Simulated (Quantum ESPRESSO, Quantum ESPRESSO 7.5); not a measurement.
**black phosphorene, 1 layer: a series in strain along the first axis**

Wanted: a table for black phosphorene, 1 layer against strain along the first axis, and what can be fitted to it.

Calculated with Quantum ESPRESSO 7.5; plane-wave DFT, PBE, GBRV ultrasoft pseudopotentials.

## 1. The structure

The cell holds 4 atoms: 4 P. Its edges and angles: a = 4.620 Å, b = 3.300 Å, c = 17.240 Å, α = 90.0°, β = 90.0°, γ = 90.0°. It derives from P. Vacuum lies along c.

Set-up: Cell and atoms are first relaxed; each strained cell is then held, the other axis too, and the atoms relax in it. A periodic run with 15 Å of vacuum in the starting cell gives the vacuum levels, and bands follow along a path.

Members -2, -1, 0, 1 and 2 took the same steps and show in the table alone.

## 2. Variable-cell relaxation of the reference

What the set-up leaves free in this member is relaxed.

Input file ref.relax.in:

```
&control
  prefix = 'ref.relax'
  outdir = './out'
  pseudo_dir = './pseudo'
  nstep = 80
  forc_conv_thr = 0.0004
  calculation = 'vc-relax'
  etot_conv_thr = 1e-06
/
&system
  ibrav = 0
  nat = 4
  ntyp = 1
  ecutwfc = 50
  ecutrho = 250
  occupations = 'smearing'
  smearing = 'fd'
  degauss = 0.004
/
&electrons
  conv_thr = 1e-09
  mixing_beta = 0.4
  electron_maxstep = 120
  mixing_mode = 'plain'
/
&ions
/
&cell
  cell_dofree = '2Dxy'
  press_conv_thr = 0.3
/
ATOMIC_SPECIES
  P   30.9738  p_pbe_v1.5.uspp.F.UPF
CELL_PARAMETERS angstrom
  4.62000000000000 0.00000000000000 0.00000000000000
  0.00000000000000 3.30000000000000 0.00000000000000
  0.00000000000000 0.00000000000000 17.24000000000000
ATOMIC_POSITIONS crystal
  P   0.090000000000 0.000000000000 0.435034802784
  P   0.410000000000 0.500000000000 0.440835266821
  P   0.590000000000 0.500000000000 0.559164733179
  P   0.910000000000 0.000000000000 0.564965197216
K_POINTS automatic
  8 10 1 0 0 0
```

Run with:

```
OMP_NUM_THREADS=1 mpirun -n 4 pw.x -nk 4 -in ref.relax.in > ref.relax.out
```

The log of the run:

```text
Program PWSCF v.7.5 starts
[citation notice left out]

     Parallel version (MPI & OpenMP), running on       4 processor cores
     Number of MPI processes:                 4
     Threads/MPI process:                     1

     MPI processes distributed on     1 nodes
[...]
Current dimensions of program PWSCF are:
     Max number of different atomic species (ntypx) = 10
     Max number of k-points (npk) =  40000
     Max angular momentum in pseudopotentials (lmaxx) =  4
     Message from routine setup:
     using ibrav=0 with symmetry is DISCOURAGED, use correct ibrav instead

     K-points division:     npool     =       4
     Subspace diagonalization in iterative solution of the eigenvalue problem:
     a serial algorithm will be used

     G-vector sticks info
     --------------------
     sticks:   dense  smooth     PW     G-vecs:    dense   smooth      PW
     Sum        1073     871    259               118279    84733   13669

     Using Slab Decomposition

     bravais-lattice index     =            0
     lattice parameter (alat)  =       8.7305  a.u.
     unit-cell volume          =    1773.7393 (a.u.)^3
     number of atoms/cell      =            4
     number of atomic types    =            1
     number of electrons       =        20.00
     number of Kohn-Sham states=           14
     kinetic-energy cutoff     =      50.0000  Ry
     charge density cutoff     =     250.0000  Ry
     scf convergence threshold =      1.0E-09
     mixing beta               =       0.4000
     number of iterations used =            8  plain     mixing
     energy convergence thresh.=      1.0E-06
     force convergence thresh. =      4.0E-04
     press convergence thresh. =      3.0E-01
     Exchange-correlation=  SLA  PW   PBX  PBC
                           (   1   4   3   4   0   0   0)
     nstep                     =           80

     celldm(1)=   8.730535  celldm(2)=   0.000000  celldm(3)=   0.000000
     celldm(4)=   0.000000  celldm(5)=   0.000000  celldm(6)=   0.000000

     crystal axes: (cart. coord. in units of alat)
               a(1) = (   1.000000   0.000000   0.000000 )
               a(2) = (   0.000000   0.714286   0.000000 )
               a(3) = (   0.000000   0.000000   3.731602 )

     reciprocal axes: (cart. coord. in units 2 pi/alat)
               b(1) = (  1.000000  0.000000  0.000000 )
               b(2) = (  0.000000  1.400000  0.000000 )
               b(3) = (  0.000000  0.000000  0.267981 )

     PseudoPot. # 1 for P  read from file:
     ./pseudo/p_pbe_v1.5.uspp.F.UPF
     Pseudo is Ultrasoft + core correction, Zval =  5.0
     Generated by new atomic code, or converted to UPF format
     Using radial grid of  903 points,  6 beta functions with:
                l(1) =   0
                l(2) =   0
                l(3) =   1
                l(4) =   1
                l(5) =   2
                l(6) =   2
     Q(r) pseudized with  8 coefficients,  rinner =    1.300   1.300   1.300
                                                       1.300   1.300

     atomic species   valence    mass     pseudopotential
     P                 5.00    30.97380     P ( 1.00)

      4 Sym. Ops., with inversion, found

   Cartesian axes

     site n.     atom                  positions (alat units)
         1        P      tau(   1) = (   0.0900000   0.0000000   1.6233766  )
         2        P      tau(   2) = (   0.4100000   0.3571429   1.6450216  )
         3        P      tau(   3) = (   0.5900000   0.3571429   2.0865801  )
         4        P      tau(   4) = (   0.9100000   0.0000000   2.1082251  )

     number of k points=    30  Fermi-Dirac smearing, width (Ry)=  0.0040
                       cart. coord. in units 2pi/alat
        k(    1) = (   0.0000000   0.0000000   0.0000000), wk =   0.0250000
        k(    2) = (   0.0000000   0.1400000   0.0000000), wk =   0.0500000
        k(    3) = (   0.0000000   0.2800000   0.0000000), wk =   0.0500000
        k(    4) = (   0.0000000   0.4200000   0.0000000), wk =   0.0500000
        k(    5) = (   0.0000000   0.5600000   0.0000000), wk =   0.0500000
        k(    6) = (   0.0000000  -0.7000000   0.0000000), wk =   0.0250000
        k(    7) = (   0.1250000   0.0000000   0.0000000), wk =   0.0500000
        k(    8) = (   0.1250000   0.1400000   0.0000000), wk =   0.1000000
        k(    9) = (   0.1250000   0.2800000   0.0000000), wk =   0.1000000
        k(   10) = (   0.1250000   0.4200000   0.0000000), wk =   0.1000000
[...]
k(   30) = (  -0.5000000  -0.7000000   0.0000000), wk =   0.0250000

     Dense  grid:   118279 G-vectors     FFT dimensions: (  45,  32, 180)

     Smooth grid:    84733 G-vectors     FFT dimensions: (  40,  30, 150)

     Estimated max dynamical RAM per process >     192.62 MB

     Estimated total dynamical RAM >     683.86 MB

     Initial potential from superposition of free atoms

     starting charge      19.9994, renormalised to      20.0000

     negative rho (up, down):  7.170E-05 0.000E+00
     Starting wfcs are   16 randomized atomic wfcs

     total cpu time spent up to now is        3.5 secs

     per-process dynamical memory:    91.0 Mb

     Self-consistent Calculation

     iteration #  1     ecut=    50.00 Ry     beta= 0.40
     Davidson diagonalization with overlap
     ethr =  1.00E-02,  avg # of iterations =  3.0

     Threshold (ethr) on eigenvalues was too large:
     Diagonalizing with lowered threshold

     Davidson diagonalization with overlap
     ethr =  3.09E-04,  avg # of iterations =  2.5

     negative rho (up, down):  8.090E-06 0.000E+00

     total cpu time spent up to now is        8.2 secs

     total energy              =     -62.05848340 Ry
     estimated scf accuracy    <       0.06380762 Ry

     iteration #  2     ecut=    50.00 Ry     beta= 0.40
[...]
negative rho (up, down):  5.684E-05 0.000E+00

[...]
total energy              =     -62.05643038 Ry
     estimated scf accuracy    <       0.01867981 Ry

     iteration #  3     ecut=    50.00 Ry     beta= 0.40
[...]
negative rho (up, down):  7.821E-05 0.000E+00

[...]
total energy              =     -62.05760592 Ry
     estimated scf accuracy    <       0.00058180 Ry

     iteration #  4     ecut=    50.00 Ry     beta= 0.40
[...]
negative rho (up, down):  9.139E-05 0.000E+00

[...]
total energy              =     -62.05784219 Ry
     estimated scf accuracy    <       0.00016577 Ry

[...]
!    total energy              =     -62.06479901 Ry
     estimated scf accuracy    <          2.0E-10 Ry
     smearing contrib. (-TS)   =      -0.00000194 Ry
     internal energy E=F+TS    =     -62.06479708 Ry

     The total energy is F=E-TS. E is the sum of the following terms:
     one-electron contribution =    -278.42857950 Ry
     hartree contribution      =     142.76969517 Ry
     xc contribution           =     -23.55974264 Ry
     ewald contribution        =      97.15382990 Ry

     convergence has been achieved in   8 iterations

     negative rho (up, down):  1.171E-04 0.000E+00

     Forces acting on atoms (cartesian axes, Ry/au):

     atom    1 type  1   force =    -0.00169064    0.00000000    0.01445499
     atom    2 type  1   force =     0.00175504    0.00000000   -0.00455129
     atom    3 type  1   force =    -0.00175504    0.00000000    0.00455129
     atom    4 type  1   force =     0.00169064    0.00000000   -0.01445499

     Total force =     0.021707     Total SCF correction =     0.000013

     Computing stress (Cartesian axis) and pressure

     negative rho (up, down):  1.171E-04 0.000E+00
          total   stress  (Ry/bohr**3)                   (kbar)     P=       -1.07
  -0.00000013   0.00000000  -0.00000006           -0.02        0.00       -0.01
   0.00000000   0.00000139   0.00000000            0.00        0.21        0.00
  -0.00000006   0.00000000  -0.00002298           -0.01        0.00       -3.38

     Energy error            =      2.5E-03 Ry
     Gradient error          =      1.4E-02 Ry/Bohr
     Cell gradient error     =      2.1E-01 kbar

     number of scf cycles    =   3
     number of bfgs steps    =   2

     enthalpy           old  =     -62.0622965255 Ry
     enthalpy           new  =     -62.0647990136 Ry

     CASE: enthalpy          _new < enthalpy          _old

     new trust radius        =       0.0392669224 bohr
     new conv_thr            =       0.0000000004 Ry

     new unit-cell volume =   1774.69446 a.u.^3 (   262.98259 Ang^3 )
     density =      0.78231 g/cm^3

CELL_PARAMETERS (angstrom)
   4.621560422   0.000000000   0.000000000
   0.000000000   3.300662325   0.000000000
   0.000000000   0.000000000  17.240000000

ATOMIC_POSITIONS (crystal)
P                0.0888199836        0.0000000000        0.4387869182
P                0.4120119660        0.5000000000        0.4385470194
P                0.5879880340        0.5000000000        0.5614529806
P                0.9111800164        0.0000000000        0.5612130818

[...]
NEW-OLD atomic charge density approx. for the potential
     New effective cutoffs (rho, wfc):  249.95   49.99

     negative rho (up, down):  1.276E-04 0.000E+00

     total cpu time spent up to now is      116.8 secs

     per-process dynamical memory:    97.2 Mb

[...]
!    total energy              =     -62.06540815 Ry
[...]
Total force =     0.005354     Total SCF correction =     0.000008
[...]
number of bfgs steps    =   3
[...]
new trust radius        =       0.0041910543 bohr
[...]
!    total energy              =     -62.06543208 Ry
[...]
Total force =     0.003462     Total SCF correction =     0.000004
[...]
number of bfgs steps    =   4
[...]
new trust radius        =       0.0059314087 bohr
[...]
!    total energy              =     -62.06545089 Ry
[...]
Total force =     0.001289     Total SCF correction =     0.000007
[...]
number of bfgs steps    =   5
[...]
new trust radius        =       0.0020095012 bohr
[...]
!    total energy              =     -62.06545379 Ry
[...]
Total force =     0.000499     Total SCF correction =     0.000003
[...]
number of bfgs steps    =   6
[...]
new trust radius        =       0.0008189556 bohr
[...]
!    total energy              =     -62.06545446 Ry
[...]
Total force =     0.000366     Total SCF correction =     0.000003
[...]
Self-consistent Calculation

     iteration #  1     ecut=    50.00 Ry     beta= 0.40
     Davidson diagonalization with overlap
     ethr =  1.00E-06,  avg # of iterations = 17.5

     negative rho (up, down):  1.073E-05 0.000E+00

     total cpu time spent up to now is      289.1 secs

     total energy              =     -62.06720170 Ry
     estimated scf accuracy    <       0.06441737 Ry

[...]
iteration # 11     ecut=    50.00 Ry     beta= 0.40
[...]
negative rho (up, down):  1.158E-04 0.000E+00

[...]
End of self-consistent calculation

          k = 0.0000 0.0000 0.0000 ( 10525 PWs)   bands (ev):

   -16.4898 -14.0298 -10.7077  -7.1939  -6.2464  -6.0247  -4.8568  -3.2801
    -3.1971  -1.5485  -0.6469   0.0966   1.1205   1.7603

          k = 0.0000 0.1399 0.0000 ( 10530 PWs)   bands (ev):

   -16.3711 -13.9057 -10.7559  -7.1043  -6.3539  -5.9202  -5.5046  -3.9289
    -3.1519  -1.5719  -0.5360   1.0681   1.1347   2.0148

          k = 0.0000 0.2799 0.0000 ( 10598 PWs)   bands (ev):

   -16.0173 -13.5345 -11.0023  -7.0165  -6.8522  -6.5021  -5.6156  -4.6033
    -3.0956  -1.7679  -0.2129   0.0980   2.4640   2.5637

          k = 0.0000 0.4198 0.0000 ( 10610 PWs)   bands (ev):

   -15.4366 -12.9198 -11.6444  -8.3207  -6.9792  -6.5083  -5.1464  -4.5542
    -3.2740  -2.2262  -0.4283   0.2445   1.1561   1.4176

          k = 0.0000 0.5598 0.0000 ( 10634 PWs)   bands (ev):

   -14.6465 -12.6247 -12.0686  -9.7222  -6.8531  -6.2816  -4.6097  -4.2824
    -3.6079  -2.8871  -0.1521   0.0681   0.0840   1.3315

          k = 0.0000-0.6997 0.0000 ( 10630 PWs)   bands (ev):

   -13.6849 -13.6811 -10.9943 -10.9936  -6.4644  -6.4635  -4.2419  -4.2366
    -3.4797  -3.4795  -0.3176  -0.3100   0.6182   0.6223

[...]
the Fermi energy is    -1.0822 ev

!    total energy              =     -62.06545455 Ry
     estimated scf accuracy    <          7.4E-13 Ry
     smearing contrib. (-TS)   =      -0.00000086 Ry
     internal energy E=F+TS    =     -62.06545369 Ry

     The total energy is F=E-TS. E is the sum of the following terms:
     one-electron contribution =    -279.57125429 Ry
     hartree contribution      =     143.33110183 Ry
     xc contribution           =     -23.57299257 Ry
     ewald contribution        =      97.74769134 Ry

     convergence has been achieved in  11 iterations

     negative rho (up, down):  1.158E-04 0.000E+00

     Forces acting on atoms (cartesian axes, Ry/au):

     atom    1 type  1   force =    -0.00013270    0.00000000   -0.00006703
     atom    2 type  1   force =    -0.00018267    0.00000000   -0.00010847
     atom    3 type  1   force =     0.00018267    0.00000000    0.00010847
     atom    4 type  1   force =     0.00013270    0.00000000    0.00006703

     Total force =     0.000367     Total SCF correction =     0.000000

     Computing stress (Cartesian axis) and pressure

     negative rho (up, down):  1.158E-04 0.000E+00
          total   stress  (Ry/bohr**3)                   (kbar)     P=        0.17
   0.00000145   0.00000000   0.00000072            0.21        0.00        0.11
   0.00000000   0.00000175   0.00000000            0.00        0.26        0.00
   0.00000072   0.00000000   0.00000035            0.11        0.00        0.05

[...]
=------------------------------------------------------------------------------=
   JOB DONE.
=------------------------------------------------------------------------------=
```

It took 5.5 min on 4 MPI ranks of Intel Xeon at 2.70GHz, shared host; peak memory 0.87 GiB; 22 min of CPU time.

The steps of the relaxation:

| step | energy less that of the first step (eV) | largest force (eV/Å) | volume (Å³) |
| --- | --- | --- | --- |
| 1 | 0.0000 | 1.0217 | 262.84 |
| 2 | -0.0591 | 0.7353 | 262.88 |
| 3 | -0.0932 | 0.3742 | 262.95 |
| 4 | -0.1015 | 0.0966 | 262.98 |
| 5 | -0.1018 | 0.0570 | 262.96 |
| 6 | -0.1021 | 0.0215 | 262.94 |
| 7 | -0.1021 | 0.0073 | 262.96 |
| 8 | -0.1021 | 0.0055 | 262.99 |
| 9 | -0.1021 | 0.0055 | 262.99 |

| cell as run | before | after | change |
| --- | --- | --- | --- |
| a (Å) | 4.620 | 4.621 | +0.0 % |
| b (Å) | 3.300 | 3.301 | +0.0 % |

The atoms that moved most (Å, along periodic axes as changes of fractional coordinates times the final cell, across vacuum about the mean position):

```
atom      dx     dy      dz  length
  P1  -0.005  0.000   0.066   0.066
  P4   0.005  0.000  -0.066   0.066
  P2   0.007  0.000  -0.034   0.034
  P3  -0.007  0.000   0.034   0.034
```

The relaxed structure:

```xyz
4
Lattice="4.6206 0.0000 0.0000 0.0000 3.3014 0.0000 0.0000 0.0000 17.2400" Properties=species:S:1:pos:R:3
P     0.4107    0.0000    7.5663
P     1.9011    1.6507    7.5663
P     2.7195    1.6507    9.6737
P     4.2100    0.0000    9.6737
```

 The last row is no step: it is a fresh SCF in the final cell with a new plane-wave basis, -0 meV from the row before.

Read from the output:

| Property | Result |
| --- | --- |
| free energy | -844.4435 eV |
| Fermi energy | -1.082 eV |

(Part 1 of 6 ends here.)

[Logs are printed without paths, hosts, clocks, repeated set-up lines and the standing remarks that a program may print on its own settings, such as how far it seeks lower states.]

[Hosts, paths, dates, database ids (printed as entryN), source tags and the programs' standing remarks are cut or masked in the printed files.]

[Maps of the electrostatic potential energy from the unnamed code leave out the sawtooth potential of an applied field or a dipole correction, so their vacuum need not be flat; planar profiles and work functions include it.]
